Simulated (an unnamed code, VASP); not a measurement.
**AlAu3: VASP beside the unnamed code**

INCAR

```
  ALGO = Normal
  EDIFF = 1E-6
  ENCUT = 520
  GGA = PE
  ISIF = 2
  ISMEAR = 0
  LASPH = T
  LCHARG = F
  LREAL = F
  LWAVE = F
  NBANDS = 26
  NELM = 80
  PREC = Accurate
  SIGMA = 0.1
```

Contents of KPOINTS:

```
k-points
0
Gamma
  6 6 6
```

Contents of POSCAR:

```
AlAu3
1.0
   -2.6427796000      2.6427796000      2.6427796000
    2.6427796000     -2.6427796000      2.6427796000
    2.6427796000      2.6427796000     -2.6427796000
Al Au
1 3
Direct
    0.0000000000      0.0000000000      0.0000000000
    0.5000000000      0.5000000000      0.0000000000
    0.5000000000      0.0000000000      0.5000000000
    0.0000000000      0.5000000000      0.5000000000
```

Input for the unnamed code:

```yaml
crystal:
  lattice:
    - [-2.6427796, 2.6427796, 2.6427796]
    - [2.6427796, -2.6427796, 2.6427796]
    - [2.6427796, 2.6427796, -2.6427796]
  atoms:
    - { symbol: Al, position: [0.0, 0.0, 0.0] }
    - { symbol: Au, position: [0.5, 0.5, 0.0] }
    - { symbol: Au, position: [0.5, 0.0, 0.5] }
    - { symbol: Au, position: [0.0, 0.5, 0.5] }
basis:
  ecutwfc: 420
kpoints:
  mp_grid: { grid: [6, 6, 6] }
hamiltonian:
  xc: pbe
scf:
  occupations: { method: gaussian, width: 0.1 }
  lower_state_search: "off"
output:
  forces: true
  stress: true
  eigenvalues: true
```

Alike in both runs: task single point; functional PBE; k mesh 6 × 6 × 6; occupations gaussian, width 0.1 eV; no spin polarisation.

```csv
,VASP,unnamed code
version,VASP 6.6.1,unnamed code
potentials or method,"VASP PAW PBE potentials, release 64 (Al, Au)","scalar-relativistic, plane waves, PAW"
plane-wave cutoff (eV),520,420
valence electrons in the cell,36,60
```

|  | VASP | unnamed code | unnamed code less VASP |
| --- | --- | --- | --- |
| gap on the k mesh at the Fermi level (eV) | none | none | - |
| pressure (GPa) | 7.3 | 7.6 | +0.25 |

A gap of «none» marks a metal or a gap that the smearing closes. The functional is the same, so the differences come from potentials, cutoffs and numerics. The two sets of potentials don't hold the same shells in valence.

Spin-orbit coupling is left out, which matters for the levels of Au.

Cost of the runs:

- unnamed code: 1.7 s of wall time on 1 thread of an Arm Neoverse V2, started by `dft run input.yaml --threads 1 --pin off --max-ram 2048MiB --backend cpu --events-out ev --progress --plain --runs-dir out`.

Each run was timed once on a shared host, so it is rough. A run may also have computed things that aren't shown. The unnamed code was a development build.
